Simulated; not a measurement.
Y3InN4 as one 8-atom ordering (Imm2) on the wurtzite lattice (it has left that coordination) at its r2SCAN geometry, run in a plane-wave code at 2 levels of theory. The calculation is non-magnetic, and the structure need not be a phase that has been made.

The PBE+SOC input:
```yaml
crystal:
  lattice:
    - [5.9472597638, -1.9650740924, -0.7363540129]
    - [5.9472597638, 1.9650740924, -0.7363540129]
    - [-3.2205550879, 0.0, 6.0727558731]
  atoms:
    - { symbol: In, position: [1.0312547662, 1.0312547662, 0.3715082052] }
    - { symbol: "Y", position: [0.28625578, 0.28625578, 0.9531727899] }
    - { symbol: "N", position: [0.7726799154, 0.7726799154, 0.1065958557] }
    - { symbol: "N", position: [0.0312515466, 0.0312515466, 0.6891834574] }
    - { symbol: "Y", position: [0.5312491455, 0.5312491455, 0.8581953044] }
    - { symbol: "Y", position: [0.7762439034, 0.7762439034, 0.4431567758] }
    - { symbol: "N", position: [0.2898148778, 0.2898148778, 0.6237306573] }
    - { symbol: "N", position: [0.5312500651, 0.5312500651, 0.2044569542] }
kpoints:
  mp_grid: { grid: [8, 8, 8] }
  band_path:
    path:
      - [0.0, 0.0, 0.0]
      - [0.500000066, 0.500000066, -1.32e-07]
      - [0.7099420543, 0.2900580777, -1.32e-07]
      - [0.2900580117, -0.2900580117, 0.0]
      - [-0.3725396022, -0.3725396022, 0.7450792044]
      - [0.3725396682, 0.3725396682, 0.2549206635]
      - [0.0, -0.5, 0.5]
      - [0.250000033, -0.249999967, 0.499999934]
      - [3.3e-08, 3.3e-08, 0.499999934]
    npoints: 1
hamiltonian:
  xc: pbe
scf:
  occupations: { method: fermi_dirac, width: 0.02 }
  n_extra_bands: 12
magnetization:
  noncollinear: true
  spin_orbit: true
output:
  forces: true
  stress: true
  eigenvalues: true
```

Main results, then, where recorded, the levels near the gap in eV from the Fermi energy (columns number the bands from 0), one row a point of the path (Γ, X, F₀, Σ₀, Λ₀, G₀, R, W, S):
```
Crystal: 8 atoms, lattice volume = 132.622 Å³
Symmetry: 4 space group operations + 4 with time reversal
Magnetic group: BNS 44.230 (UNI 328)
```
```
Basis set: ecut = 420 eV, 2597 PW (Γ)
k-points: 95 of 512 (time reversal used)
SCF converged after 11 iterations
Free energy (F): -18693.154252 eV
Fermi energy:    10.218741 eV
--- Forces (eV/Å), atoms counted from 1 ---
  atom   1  In      0.00889      0.00000    -0.01675
  atom   2  Y       0.01434      0.00000      0.01175
  atom   3  N     -0.11018      0.00000    -0.06098
  atom   4  N     -0.07248      0.00000      0.13667
  atom   5  Y     -0.00391      0.00000      0.00737
  atom   6  Y     -0.01778      0.00000    -0.00528
  atom   7  N       0.11229      0.00000      0.05701
  atom   8  N       0.06884      0.00000    -0.12982
--- Stress (GPa, compression-positive) ---
        1.692495       0.000000       0.065304
        0.000000       1.513778       0.000000
        0.065304       0.000000       1.603988
  P = ⅓ Tr σ = 1.6034 GPa (16.034 kbar)
```
```tsv
band_60	band_61	band_62	band_63	band_64	band_65	band_66	band_67	band_68	band_69	band_70	band_71
-1.538	-1.538	-1.333	-1.333	-0.428	-0.428	0.428	0.428	3.120	3.120	3.306	3.306
-1.771	-1.771	-1.230	-1.230	-1.009	-1.009	1.425	1.425	2.638	2.638	2.973	2.973
-1.519	-1.514	-1.120	-1.099	-0.826	-0.769	1.439	1.441	2.017	2.027	3.231	3.277
-1.519	-1.514	-1.120	-1.099	-0.826	-0.769	1.439	1.441	2.017	2.027	3.231	3.277
-1.724	-1.724	-1.224	-1.224	-1.117	-1.117	1.563	1.563	2.739	2.739	3.120	3.120
-1.724	-1.724	-1.224	-1.224	-1.117	-1.117	1.563	1.563	2.739	2.739	3.120	3.120
-1.436	-1.436	-1.002	-1.002	-0.946	-0.946	2.110	2.110	2.649	2.649	2.962	2.962
-1.222	-1.218	-1.045	-1.042	-0.869	-0.833	2.102	2.112	2.775	2.801	2.933	2.934
-1.786	-1.786	-1.414	-1.414	-1.057	-1.057	1.733	1.733	3.001	3.001	3.274	3.274
```

With PBE+SOC the gap is 0.86 eV and direct, at Γ.

Question: In the first input these blocks are replaced (the band path and keys that only write files left aside):
```yaml
hamiltonian:
  xc: r2scan
scf:
  occupations: { method: fixed }
  n_extra_bands: 6
```
(magnetization left out)
What comes out?

Answer:
```
Basis set: ecut = 500 eV, 3371 PW (Γ)
k-points: 95 of 512 (time reversal used)
SCF converged after 8 iterations
Free energy (F): -18741.344291 eV
Fermi energy:    9.601146 eV
--- Forces (eV/Å), atoms counted from 1 ---
  atom   1  In    -0.00010      0.00000      0.00020
  atom   2  Y     -0.00036      0.00000    -0.00006
  atom   3  N       0.00008      0.00000      0.00007
  atom   4  N       0.00020      0.00000    -0.00037
  atom   5  Y     -0.00057      0.00000      0.00107
  atom   6  Y       0.00025      0.00000      0.00026
  atom   7  N     -0.00011      0.00000    -0.00002
  atom   8  N       0.00064      0.00000    -0.00121
--- Stress (GPa, compression-positive) ---
        0.000465       0.000000       0.000093
        0.000000      -0.000097       0.000000
        0.000093       0.000000       0.000339
  P = ⅓ Tr σ = 0.0002 GPa (0.002 kbar)
```
```tsv
band_30	band_31	band_32	band_33	band_34	band_35
-1.116	-0.905	0.000	1.211	3.969	4.171
-1.332	-0.808	-0.588	2.206	3.529	3.817
-1.081	-0.693	-0.377	2.266	2.825	4.100
-1.081	-0.693	-0.377	2.266	2.825	4.100
-1.308	-0.795	-0.700	2.366	3.635	3.967
-1.308	-0.795	-0.700	2.366	3.635	3.967
-1.023	-0.576	-0.527	2.924	3.533	3.794
-0.791	-0.618	-0.395	2.925	3.636	3.805
-1.368	-0.983	-0.615	2.554	3.853	4.186
```
With r2SCAN the gap is 1.21 eV and direct, at Γ. The mean stress is close to zero (0.00 GPa).

Totals of different functionals, or with and without spin-orbit coupling, can't be compared.

Only the levels marked +SOC include spin-orbit coupling.

Timing: 5 timed runs behind this (inputs of 8 atoms) needed 16 s to 1.9 min of wall time each (median 94 s), on 4 threads of Arm Neoverse V2. For example: PBE band structure, 16 s; r2SCAN single point, 30 s; PBE relaxation, 94 s; r2SCAN relaxation, 1.9 min. Launch command: `dft run input.yaml --threads 4 --pin off --max-ram 6451MiB --backend cpu --events-out ev --progress --plain --runs-dir out`. Each time covers all that its run computed. The hosts were shared, so the times are rough. The program was a development build.
